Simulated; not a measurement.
# Al started on an O site and O started in the widest void in spinel ZnAl2O4, 57 atoms, charge +2, part 2 of 2

unnamed code, PAW. The steps go on from the part before.

## (3) HSE06 on the final geometry

File in.yaml:

```yaml
crystal:
  lattice:
    - [8.090807, 0.000000, 0.000000]
    - [0.000000, 8.090807, 0.000000]
    - [0.000000, 0.000000, 8.090807]
  atoms:
    - { symbol: Zn, position: [0.864409, 0.374505, 0.390020] }
    - { symbol: Zn, position: [0.364548, 0.873679, 0.378188] }
    - { symbol: Zn, position: [0.379521, 0.371923, 0.878057], spin: 0.077 }
    - { symbol: Zn, position: [0.126003, 0.118039, 0.135549] }
    - { symbol: Zn, position: [0.869516, 0.901486, 0.859448] }
    - { symbol: Zn, position: [0.746066, 0.694203, 0.050196], spin: 0.077 }
    - { symbol: Zn, position: [0.585957, 0.104284, 0.599690] }
    - { symbol: Zn, position: [0.118609, 0.624722, 0.633279] }
    - { symbol: Al, position: [0.494676, 0.998669, 0.009900] }
    - { symbol: Al, position: [0.755921, 0.241146, 0.018726], spin: 0.077 }
    - { symbol: Al, position: [0.748132, 0.001091, 0.264585] }
    - { symbol: Al, position: [0.002294, 0.487306, 0.999326] }
    - { symbol: Al, position: [0.229283, 0.756067, 0.998761] }
    - { symbol: Al, position: [0.001166, 0.002076, 0.506463] }
    - { symbol: Al, position: [0.488972, 0.507159, 0.511766], spin: 0.077 }
    - { symbol: Al, position: [0.244907, 0.252539, 0.501849] }
    - { symbol: Al, position: [0.221400, 0.493895, 0.261396], spin: 0.077 }
    - { symbol: Al, position: [0.491162, 0.241019, 0.251242], spin: 0.077 }
    - { symbol: Al, position: [0.500502, 0.590869, 0.154426], spin: 0.077 }
    - { symbol: Al, position: [0.744716, 0.754655, 0.505713] }
    - { symbol: Al, position: [0.254478, 0.999403, 0.753075] }
    - { symbol: Al, position: [0.745575, 0.505082, 0.743554], spin: 0.077 }
    - { symbol: Al, position: [0.996849, 0.752140, 0.265830] }
    - { symbol: Al, position: [0.015078, 0.244849, 0.758454] }
    - { symbol: Al, position: [0.489395, 0.749580, 0.754291] }
    - { symbol: O, position: [0.507682, 0.012129, 0.245054] }
    - { symbol: O, position: [0.730386, 0.235013, 0.246512] }
    - { symbol: O, position: [0.515423, 0.233319, 0.020123], spin: 0.077 }
    - { symbol: O, position: [0.731778, 0.998329, 0.032797] }
    - { symbol: O, position: [0.998784, 0.514584, 0.238993] }
    - { symbol: O, position: [0.227455, 0.735293, 0.237271] }
    - { symbol: O, position: [0.996572, 0.733692, 0.015270] }
    - { symbol: O, position: [0.235455, 0.516778, 0.018873] }
    - { symbol: O, position: [0.029824, 0.009796, 0.737771] }
    - { symbol: O, position: [0.244624, 0.236264, 0.738069] }
    - { symbol: O, position: [0.012934, 0.236627, 0.520836] }
    - { symbol: O, position: [0.240333, 0.018596, 0.516652] }
    - { symbol: O, position: [0.259121, 0.268210, 0.265127] }
    - { symbol: O, position: [0.476627, 0.278057, 0.474577] }
    - { symbol: O, position: [0.256381, 0.490278, 0.488271] }
    - { symbol: O, position: [0.502772, 0.523402, 0.740978], spin: 0.077 }
    - { symbol: O, position: [0.729772, 0.738198, 0.747543] }
    - { symbol: O, position: [0.506383, 0.742101, 0.518662] }
    - { symbol: O, position: [0.724407, 0.527201, 0.509981] }
    - { symbol: O, position: [0.764115, 0.770991, 0.276841] }
    - { symbol: O, position: [0.985617, 0.986483, 0.273903] }
    - { symbol: O, position: [0.983280, 0.765521, 0.496950] }
    - { symbol: O, position: [0.761660, 0.986459, 0.496422] }
    - { symbol: O, position: [0.795265, 0.186906, 0.799523], spin: 0.077 }
    - { symbol: O, position: [0.982256, 0.475430, 0.762300] }
    - { symbol: O, position: [0.997127, 0.259278, 0.997978] }
    - { symbol: O, position: [0.768388, 0.464453, 0.970309], spin: 0.077 }
    - { symbol: O, position: [0.257357, 0.763813, 0.768976] }
    - { symbol: O, position: [0.485076, 0.980126, 0.774494] }
    - { symbol: O, position: [0.469018, 0.758822, 0.000563] }
    - { symbol: O, position: [0.260636, 0.985850, 0.990864] }
    - { symbol: O, position: [0.698910, 0.290362, 0.694860], spin: 0.077 }
  symmetry: { detect: false }
kpoints:
  mp_grid: { grid: [1, 1, 1], shift: [0.25, 0.25, 0.25] }
hamiltonian:
  xc: hse06
total_charge: 2
magnetization:
  spin_polarized: true
scf:
  occupations: { method: fermi_dirac, width: 0.01 }
output:
  forces: true
  eigenvalues: true
  populations: true
  charged_corrections: { epsilon: 8.5 }
  eigenstates: { kpoints: [[0.25, 0.25, 0.25]], e_range: [-6.0, 6.0], localisation: true }
```

On the command line:

```sh
$ dft run in.yaml --threads 8 --pin off --max-ram 13300MiB --runs-dir r --events-out ev --progress --plain
```

What it wrote:

```text
Pseudopotentials: kind: paw
Functional definition: HSE06
  parameter a = 0.25
  parameter omega = 0.11/bohr
  exchange = pbe_x - a*pbe_x_sr(omega) + a*exact_x_sr(omega)
  correlation = pbe_c
Crystal: 57 atoms, lattice volume = 529.634 Å³
Basis set: ecut = 420 eV, 10395 PW (Γ), exchange–correlation on 120×120×120 points (8 copies of the dense FFT grid, shifted against one another)
Bands: 227, of which v1, the nominal top of the filled ones, is band 169 counted from 1 (168 counted from 0)
Symmetry: 1 space group operations
k-points: 1
Non-local potential: Zn, projectors of the file, l = 0: 2, l = 1: 2, l = 2: 3, l = 3: 1
Non-local potential: Al, projectors of the file, l = 0: 2, l = 1: 2, l = 2: 1
Non-local potential: O, projectors of the file, l = 0: 2, l = 1: 2, l = 2: 1
PAW form: soft (Blöchl's): semilocal exchange-correlation on the pseudo side does not see the compensation charge
PAW frozen core: Zn, regenerated for the run's functional, and the local potential with it (the file was generated under x = pbe(κ = 0.804, μ = 0.2195149727645171), c = pbe(β = 0.06672455060314922))
PAW frozen core: Al, regenerated for the run's functional, and the local potential with it (the file was generated under x = pbe(κ = 0.804, μ = 0.2195149727645171), c = pbe(β = 0.06672455060314922))
PAW frozen core: O, regenerated for the run's functional, and the local potential with it (the file was generated under x = pbe(κ = 0.804, μ = 0.2195149727645171), c = pbe(β = 0.06672455060314922))
PAW one-centre angular grid: Zn, 590 points (default); XC on 64 Gauss nodes
PAW one-centre angular grid: Al, 110 points (default); XC on 64 Gauss nodes
PAW one-centre angular grid: O, 110 points (default); XC on 96 Gauss nodes
Initial density: superposition of atomic densities (chi_scale 0.1, normalization cell, long waves kept (reshape's long-wave potential 0.45 eV rms))
Starting moments: Σ|m| = 1.001 μB on 13 of 57 sites
Initial wavefunctions: pseudopotential atomic-orbital guess
Functional: x = pbe(κ = 0.804, μ = 0.2195149727645171), c = pbe(β = 0.06672455060314922), warm-up for x = pbe(κ = 0.804, μ = 0.2195149727645171) + 0.25 (exact − pbe) at short range (hse, ω = 0.20786987370883472 Å⁻¹), c = pbe(β = 0.06672455060314922); HSE06 as pw.x's `hse` composes it (authors' and Libxc's form: `xc: wpbeh`)
iter 1 solved again at ethr=2.46e-2 eV; its pass at ethr=1.00e-1 eV (dr2=8.29e1 eV) is discarded
SCF iter   1: F=—  HF=-53950.744355 eV  |F-HF|=—  |Δ(HF+E_count)|=         —  Δρ=7.16e-2 (↑7.07e-2 ↓7.16e-2)  dr2=8.29e1  dr2_m=1.12e-1  M=0.884 μB ∫|m|=0.922 μB  β_m=0.30  ethr=2.46e-2  ⟨swp⟩=2.0  Hψ=2467  notcnv=0
preconditioner: auto → none  [insulator: Δε(μ)=0.056 eV  Ē_g=17.290 eV  σ=0.010 eV  W_gap=0.88  n_scr=146 (ndim 8)  ℏωp=29.6 eV  f_vac=0.000  D(μ)=10.94/eV (n_scr^D=80)]
SCF iter   2: F=—  HF=-53923.965989 eV  |F-HF|=—  |Δ(HF+E_count)|=    2.68e1  Δρ=3.22e-2 (↑3.14e-2 ↓3.22e-2)  dr2=1.37e1  dr2_m=7.35e-2  M=1.000 μB ∫|m|=1.039 μB  β_m=0.30  ethr=2.46e-2  ⟨swp⟩=4.0  Hψ=969  notcnv=0
SCF iter   3: F=—  HF=-53921.776405 eV  |F-HF|=—  |Δ(HF+E_count)|=    2.19e0  Δρ=1.32e-2 (↑1.30e-2 ↓1.32e-2)  dr2=1.43e0  dr2_m=3.64e-2  M=1.000 μB ∫|m|=1.031 μB  β_m=0.30  ethr=4.07e-3  ⟨swp⟩=7.0  Hψ=1415  notcnv=0
SCF iter   4: F=—  HF=-53921.442501 eV  |F-HF|=—  |Δ(HF+E_count)|=   3.34e-1  Δρ=7.70e-3 (↑7.35e-3 ↓7.70e-3)  dr2=5.44e-1  dr2_m=2.09e-2  M=1.000 μB ∫|m|=1.034 μB  β_m=0.30  ethr=4.24e-4  ⟨swp⟩=5.0  Hψ=1348  notcnv=0  defer=2
iter 5 solved again at ethr=9.64e-6 eV; its pass at ethr=1.62e-4 eV (dr2=3.25e-2 eV) is discarded
SCF iter   5: F=—  HF=-53921.510405 eV  |F-HF|=—  |Δ(HF+E_count)|=   6.79e-2  Δρ=2.41e-3 (↑2.41e-3 ↓2.10e-3)  dr2=3.35e-2  dr2_m=1.12e-2  M=1.000 μB ∫|m|=1.037 μB  β_m=0.30  ethr=9.64e-6  ⟨swp⟩=9.0  Hψ=2219  notcnv=0  defer=2
SCF iter   6: F=—  HF=-53921.538678 eV  |F-HF|=—  |Δ(HF+E_count)|=   2.83e-2  Δρ=1.99e-3 (↑1.99e-3 ↓1.73e-3)  dr2=2.42e-2  dr2_m=6.33e-3  M=1.000 μB ∫|m|=1.042 μB  β_m=0.30  ethr=9.64e-6  ⟨swp⟩=5.0  Hψ=1172  notcnv=0
SCF iter   7: F=—  HF=-53921.551025 eV  |F-HF|=—  |Δ(HF+E_count)|=   1.23e-2  Δρ=9.35e-4 (↑9.35e-4 ↓8.69e-4)  dr2=8.76e-4  dr2_m=3.63e-3  M=1.000 μB ∫|m|=1.045 μB  β_m=0.30  ethr=7.19e-6  ⟨swp⟩=6.5  Hψ=1095  notcnv=0  defer=2
Mixer restart at iter 7: flushing history
spin-set hold released at iteration 7 (site moments contracting): the magnetisation degrees of freedom join the quasi-Newton model from the next iteration; the mixer history was flushed
[... 4 lines left out ...]
SCF 1 stopped early in 11 iterations: F = -53921.558687 eV  dr2 = 3.25e-6
Initial density: handed on by an earlier stage of this run
Starting moments: Σ|m| = 1.001 μB on 13 of 57 sites; this step starts from the density that it was given
Initial wavefunctions: those handed on with the density
Functional: x = pbe(κ = 0.804, μ = 0.2195149727645171) + 0.25 (exact − pbe) at short range (hse, ω = 0.20786987370883472 Å⁻¹), c = pbe(β = 0.06672455060314922); HSE06 as pw.x's `hse` composes it (authors' and Libxc's form: `xc: wpbeh`)
Exchange kernel: α = 0.2500, screened, ω = 0.2079 Å⁻¹, Wigner–Seitz truncation, v(0) = 785.7326 eV·Å³, q-mesh 1×1×1, nearest image of the exchange supercell L = 8.09 Å, pair-density grid 40×40×40, without the augmentation charges, whose exchange is taken in its separable form (sized by the pseudopotential files, 54×54×54 at the most)
Frozen-core exchange: fock
[... 1 line left out ...]
preconditioner: auto → none  [insulator: Δε(μ)=1.654 eV  Ē_g=18.437 eV  σ=0.010 eV  W_gap=1.00  n_scr=146 (ndim 8)  ℏωp=29.6 eV  f_vac=0.000  D(μ)=0.00/eV (n_scr^D=0)]
[... 4 lines left out ...]
hybrid outer 1: dexx = +1.722e-1 eV, tail = 5.21e-4 eV
[... 1 line left out ...]
preconditioner: auto → none  [insulator: Δε(μ)=1.768 eV  Ē_g=18.317 eV  σ=0.010 eV  W_gap=1.00  n_scr=146 (ndim 8)  ℏωp=29.6 eV  f_vac=0.001  D(μ)=0.00/eV (n_scr^D=0)]
[... 2 lines left out ...]
SCF iter   4: F=—  HF=-53926.564924 eV  |F-HF|=—  |Δ(HF+E_count)|=   4.72e-7  Δρ=5.98e-6 (↑5.82e-6 ↓5.98e-6)  dr2=3.74e-7  dr2_m=4.33e-8  M=1.000 μB ∫|m|=1.112 μB  β_m=0.51  ethr=3.19e-10  ⟨swp⟩=6.0  Hψ=1313  notcnv=0
SCF iter   5: F=—  HF=-53926.564924 eV  |F-HF|=—  |Δ(HF+E_count)|=   3.11e-9  Δρ=3.58e-6 (↑3.45e-6 ↓3.58e-6)  dr2=1.08e-7  dr2_m=1.94e-8  M=1.000 μB ∫|m|=1.112 μB  β_m=0.61  ethr=1.07e-10  ⟨swp⟩=8.0  Hψ=942  notcnv=0  defer=4
SCF iter   6: F=—  HF=-53926.564924 eV  |F-HF|=—  |Δ(HF+E_count)|=   2.98e-8  Δρ=1.15e-6 (↑1.15e-6 ↓1.03e-6)  dr2=3.05e-9  dr2_m=5.08e-9  M=1.000 μB ∫|m|=1.112 μB  β_m=0.70  ethr=3.15e-11  ⟨swp⟩=7.0  Hψ=1236  notcnv=0
SCF iter   7: F=—  HF=-53926.564924 eV  |F-HF|=—  |Δ(HF+E_count)|=   1.81e-8  Δρ=5.28e-7 (↑5.28e-7 ↓4.93e-7)  dr2=2.71e-9  dr2_m=9.37e-10  M=1.000 μB ∫|m|=1.112 μB  β_m=0.67  ethr=2.56e-12 (applied; sched 1.00e-12)  ⟨swp⟩=5.0  Hψ=1078  notcnv=0
SCF iter   8: F=—  HF=-53926.564924 eV  |F-HF|=—  |Δ(HF+E_count)|=   3.08e-9  Δρ=2.32e-7 (↑2.32e-7 ↓2.20e-7)  dr2=3.97e-10  dr2_m=1.49e-10  M=1.000 μB ∫|m|=1.112 μB  β_m=0.70  ethr=2.01e-12 (applied; sched 1.00e-12)  ⟨swp⟩=5.0  Hψ=844  notcnv=0
SCF iter   9: F=-53926.564924 eV  HF=-53926.564924 eV  |F-HF|=2.91e-11  |Δ(HF+E_count)|=  5.68e-10  Δρ=1.09e-7 (↑1.09e-7 ↓1.04e-7)  dr2=1.07e-10  dr2_m=2.69e-11  M=1.000 μB ∫|m|=1.112 μB  ethr=1.92e-12 (applied; sched 1.00e-12)  ⟨swp⟩=6.0  Hψ=808  notcnv=0
SCF 3 converged in 9 iterations: F = -53926.564924 eV  dr2 = 1.07e-10
  Residual-converged pass: ⟨swp⟩=3.0  Hψ=798  notcnv=0  max |occ|·‖R‖ = 2.4e-7 eV (tolerance 2.7e-7 eV)  dr2=1.22e-10  dr2_m=2.72e-11  dr2_onsite=1.93e-11  max |Δocc| = 0.0e0
[... from here the SCF cycle lines were not kept, up to the last twenty ...]
hybrid outer 2: dexx = +1.492e-5 eV, tail = 9.04e-8 eV, Δε = 3.35e-3 eV (about 5.95e-5 eV left of the loop's levels), ΔF = 1.05e-2 eV/Å (tail 1.30e-3)
SCF iter   1: F=—  HF=-53926.564923 eV  |F-HF|=—  |Δ(HF+E_count)|=         —  Δρ=6.56e-7 (↑6.56e-7 ↓6.56e-7)  dr2=4.61e-9  dr2_m=1.87e-10  M=1.000 μB ∫|m|=1.112 μB  β_m=0.30  ethr=1.34e-10  ⟨swp⟩=12.0  Hψ=1254  notcnv=0
SCF iter   2: F=—  HF=-53926.564923 eV  |F-HF|=—  |Δ(HF+E_count)|=   4.23e-9  Δρ=5.52e-7 (↑5.52e-7 ↓5.48e-7)  dr2=2.70e-9  dr2_m=1.78e-10  M=1.000 μB ∫|m|=1.112 μB  β_m=0.55  ethr=2.67e-12 (applied; sched 1.22e-12)  ⟨swp⟩=6.5  Hψ=1126  notcnv=0  defer=7
SCF iter   3: F=—  HF=-53926.564923 eV  |F-HF|=—  |Δ(HF+E_count)|=  1.31e-10  Δρ=1.53e-7 (↑1.53e-7 ↓1.49e-7)  dr2=2.42e-10  dr2_m=2.68e-11  M=1.000 μB ∫|m|=1.112 μB  β_m=0.53  ethr=1.96e-12 (applied; sched 1.00e-12)  ⟨swp⟩=3.0  Hψ=827  notcnv=0
SCF iter   4: F=-53926.564923 eV  HF=-53926.564923 eV  |F-HF|=2.91e-11  |Δ(HF+E_count)|=  1.67e-10  Δρ=6.65e-8 (↑6.57e-8 ↓6.65e-8)  dr2=4.25e-11  dr2_m=8.65e-12  M=1.000 μB ∫|m|=1.112 μB  ethr=1.87e-12 (applied; sched 1.00e-12)  ⟨swp⟩=2.0  Hψ=791  notcnv=0
SCF 4 converged in 4 iterations: F = -53926.564923 eV  dr2 = 4.25e-11
  Residual-converged pass: ⟨swp⟩=3.0  Hψ=836  notcnv=0  max |occ|·‖R‖ = 2.6e-7 eV (tolerance 2.7e-7 eV)  dr2=4.42e-11  dr2_m=9.59e-12  dr2_onsite=2.91e-11  max |Δocc| = 0.0e0
hybrid outer 3: dexx = +3.672e-9 eV, tail = 1.86e-10 eV, Δε = 4.10e-5 eV (about 2.43e-6 eV left of the loop's levels), ΔF = 2.21e-4 eV/Å (tail 4.33e-5)
NSCF: frozen V_eff on 1 k-points
this state was not tested for a lower state beside it, because the functional holds exact exchange (a hybrid, or Hartree-Fock), whose exchange loop this test does not read (fock_operator); the stability check (scf.self_checks: high) cannot read this state: a pseudopotential is PAW: the check reads norm-conserving sets alone
hybrid SCF converged: 3 outer / 19 inner (+11 warm-up), last move |dexx| = 3.67e-9 eV, tail = 1.86e-10 eV
Magnetization: 1.0000 μB (169.0000 up, 168.0000 down)
Absolute magnetization: 1.1304 μB (∫|ρ↑−ρ↓|, with the PAW one-centre terms)
Spin contamination: 0.0063 ħ² per cell (⟨S²⟩ above its minimum at these occupations)
Per-site moments (μB) at R_I (Å): [(0.00015455863733633652, 0.7989519374096095), (-5.9749158251361105e-5, 0.7869792391692777), (0.0004764962362742723, 0.791176087478886), (0.0010111430582087696, 0.7861343517501961), (-4.405395190566098e-5, 0.7627752758404073), (0.05499647568977679, 0.8009211896649553), (0.0002497108105345989, 0.785675828021059), (0.0005885024625223883, 0.7948749460889484), (-8.569 [...]
Free energy (F): -53926.564923 eV
Harris-Foulkes:  -53926.564923 eV  (|F-HF|=2.91e-11)
Internal energy: -53926.564923 eV  (E = F + TS)
E sigma→0 (E₀):  -53926.564923 eV
Fermi energy:    11.772097 eV
--- Per-component energies (eV) ---
  E_band       = 20.320179
  E_kinetic    = 7232.896175
  E_local      = -25508.377180  (includes V_loc(G=0)·N_el)
  E_nonlocal   = 6641.086539
  E_hartree    = 10413.354965
  E_xc         = -3337.811371
  E_vxc        = -3164.702182  (∫ρ·V_xc dr)
  E_exx        = -1037.167476  (= α·E_x^exact, valence–valence)
  E_paw        = -27496.715333  (= ΣΔE_a)
  E_vpaw       = -3933.035261  (= ΣTr[D̂ρ^β])
  E_aug_tail   = 0.076444  (compensation charges beyond the density's cutoff)
  E_ewald      = -20837.417489
  E_core_change = 3.509801  (= ΣΔE_core)
  E_smearing   = -0.000000  (= −TS)
  E_closure    = 0.000002  (closes the sum)
  E_deformation_potential = 35.081623  (in the stress; not in F)
  Σ components = -53926.564923   (vs F -53926.564923, Δ=1.46e-11)
--- Forces (eV/Å), atoms counted from 1 ---
  atom   1  Zn    -0.02756576     0.00671693    -0.00959426
  atom   2  Zn    -0.05150754    -0.01644574     0.00919782
  atom   3  Zn    -0.02589834    -0.03080282    -0.03473911
  atom   4  Zn    -0.00784270     0.01997710    -0.00211822
  atom   5  Zn     0.08008552     0.12649430    -0.09969588
  atom   6  Zn    -0.01180740    -0.05458025     0.04549650
  atom   7  Zn     0.04293310     0.01533848     0.02155273
  atom   8  Zn     0.00956520    -0.01348058    -0.01018824
  atom   9  Al    -0.03196356     0.06742855    -0.01309927
  atom  10  Al    -0.03259644     0.04733687    -0.02337697
  atom  11  Al     0.03866223    -0.02727279     0.01141331
  atom  12  Al    -0.00061466    -0.12347970    -0.04074959
  atom  13  Al     0.04760859    -0.00640044    -0.00209963
  atom  14  Al     0.01438946     0.01442700     0.01854266
  atom  15  Al     0.01194355     0.00607842     0.13790965
  atom  16  Al    -0.01612572     0.00465061     0.02029350
  atom  17  Al    -0.02840723     0.02252528    -0.00288751
  atom  18  Al     0.01281966    -0.13432904     0.01456073
  atom  19  Al    -0.20818851     0.07065424    -0.03271811
  atom  20  Al     0.01865724    -0.03468222    -0.09059806
  atom  21  Al    -0.09259194    -0.00084655     0.00201903
  atom  22  Al    -0.04549737    -0.08670422    -0.03954166
  atom  23  Al     0.00866166     0.04707736     0.09694273
  atom  24  Al     0.01544927    -0.05471832    -0.04068950
  atom  25  Al    -0.06306029    -0.03229195    -0.07876678
  atom  26  O      0.09143823     0.15252610    -0.11025674
  atom  27  O     -0.11715703    -0.15972153    -0.19314674
  atom  28  O      0.08888571    -0.12454389     0.19740030
  atom  29  O     -0.10614802    -0.04062966     0.13174851
  atom  30  O      0.21752281     0.11016543    -0.10915589
  atom  31  O     -0.18504579    -0.08946249    -0.11624930
  atom  32  O     -0.02373576    -0.10202584     0.04617041
  atom  33  O     -0.14601880     0.10558288     0.10132231
  atom  34  O      0.19480223     0.12655910    -0.14786225
  atom  35  O     -0.16950797    -0.11604131    -0.11396535
  atom  36  O      0.17878775    -0.14344928     0.11048963
  atom  37  O     -0.07954463     0.12434939     0.10053345
  atom  38  O      0.11228408     0.12821084     0.11790469
  atom  39  O     -0.13116558     0.10089106    -0.17572403
  atom  40  O      0.10489743    -0.13361826    -0.15222588
  atom  41  O      0.09579745     0.20178057    -0.13735900
  atom  42  O     -0.07764067    -0.14817066     0.08955046
  atom  43  O      0.11647549    -0.11736947     0.12220807
  atom  44  O     -0.12358694     0.19424255     0.16828367
  atom  45  O      0.14507510     0.16109457     0.03711464
  atom  46  O     -0.12215729    -0.13671824     0.15084459
  atom  47  O     -0.10758009     0.12144061    -0.16301956
  atom  48  O      0.10259821    -0.14824588    -0.15593329
  atom  49  O     -0.35230438     0.53995820    -0.36114999
  atom  50  O     -0.10034960    -0.14370025     0.13561767
  atom  51  O     -0.10990146     0.18052290    -0.10662346
  atom  52  O      0.18746753     0.00434632    -0.14650747
  atom  53  O      0.15065448     0.13714460     0.17309746
  atom  54  O     -0.16331003    -0.16092005     0.12646761
  atom  55  O      0.05155790    -0.03543275     0.07708418
  atom  56  O      0.12533370    -0.15989792    -0.09795555
  atom  57  O      0.49451850    -0.26164114     0.54416080
  max |Σ_I F_I| component: 1.03e-4 eV/Å
--- Charged-cell corrections in eV (Makov–Payne, q = +2.000 e, ε = 8.500) ---
  F (periodic)     = -53926.564923  (uncorrected; the corrections below are reported, never added to it)
  E_corr1          = +1.188163  (monopole, q²α_M/2εL)
  F Makov-Payne    = -53925.376760  (F + E_corr1; no measured alignment; for a localised charge, not one spread in a band: unchecked)
--- Band table (eV) ---
  k-point 0 ↑: bands = [... 156 lower levels ..., "5.8830", "5.8987", "5.9192", "5.9808", "6.0822", "6.0968", "6.1778", "6.3106", "6.3934", "6.9129", "6.9524", "7.5691", "10.8882", "12.6566", "13.4483", "13.8604", "14.3497", "14.7982", "15.1543", "15.3666", "15.4272", "15.7874", "15.9038", "16.2371", ... 47 higher levels ...]
  k-point 0 ↓: bands = [... 156 lower levels ..., "5.8936", "5.9217", "5.9948", "6.0383", "6.0995", "6.1164", "6.2038", "6.3217", "6.4266", "6.9197", "6.9558", "7.9018", "12.6857", "12.8483", "13.6166", "13.9944", "14.4604", "14.8644", "15.1985", "15.3974", "15.5485", "15.8359", "16.0007", "16.3144", ... 47 higher levels ...]
--- Löwdin populations: 57 sites ---
  site symbol       q [e]    m [muB]
     0     Zn     10.4253     0.0005
     1     Zn     10.4322     0.0002
     2     Zn     10.4247     0.0009
[... 2 atoms left out ...]
     5     Zn     10.4870     0.0915
[... 3 atoms left out ...]
     9     Al      1.6955     0.0027
[... 7 atoms left out ...]
    17     Al      1.7777    -0.0042
    18     Al      2.6408     0.4878
[... 8 atoms left out ...]
    27      O      6.9071    -0.0007
[... 12 atoms left out ...]
    40      O      6.9230     0.0020
[... 10 atoms left out ...]
    51      O      6.8883     0.0901
[... 4 atoms left out ...]
    56      O      6.5288     0.0005
  spilling = 0.007962 (of n_electrons = 337.000000)
```

Wall time 1.8 min (8 threads of Intel Xeon 6975P-C, shared host); peak memory 2.8 GiB.

Top filled level 10.888 eV, lowest empty level 12.657 eV: 1.77 eV apart at the single k point (¼, ¼, ¼).

The states next to the gap (eigenstates.tsv), from the top filled level:

```
level (eV)  spin  filling  atoms sharing it  main element  its share  largest atom
      0.00    up     1.00               7.1            Al       0.41   Al19 (0.28)
      1.77    up     0.00               8.3            Al       0.49   Al19 (0.32)
      1.80  down     0.00              11.2             O       0.43   Al19 (0.23)
      1.96  down     0.00               8.4            Al       0.47   Al19 (0.31)
```

On these atoms HSE06 leaves forces up to 0.78 eV/Å (on O57), as they were relaxed at another level of theory (and may have been on other k points).

Largest Löwdin moments: Al19 +0.49, Zn6 +0.09, O52 +0.09, O55 +0.07, O45 +0.07, Al17 +0.05.

## (4) Outcome

The summary covers parts 1 to 2.

| level | time | top filled to lowest empty (eV) | moment (μB) |
| --- | --- | --- | --- |
| PBEsol, relaxation | 70 s (8 CPU threads) | 0.58 | 1.00 |
| HSE06 | 1.8 min (8 CPU threads) | 1.77 | 1.00 |

```
            quantity                               value
          relaxation  15 recorded steps, 18.26 eV gained
       largest shift                        1.47 Å (O57)
largest local moment                      +0.49 μB on Al
```

**Reading.** The relaxation lowers the energy by 18.26 eV; the largest shift is 1.47 Å (O57). At the same k points, PBEsol gives a spacing 1.19 eV smaller than the 1.77 eV of HSE06. In a defect cell this spacing can involve defect levels, so it need not be the gap.
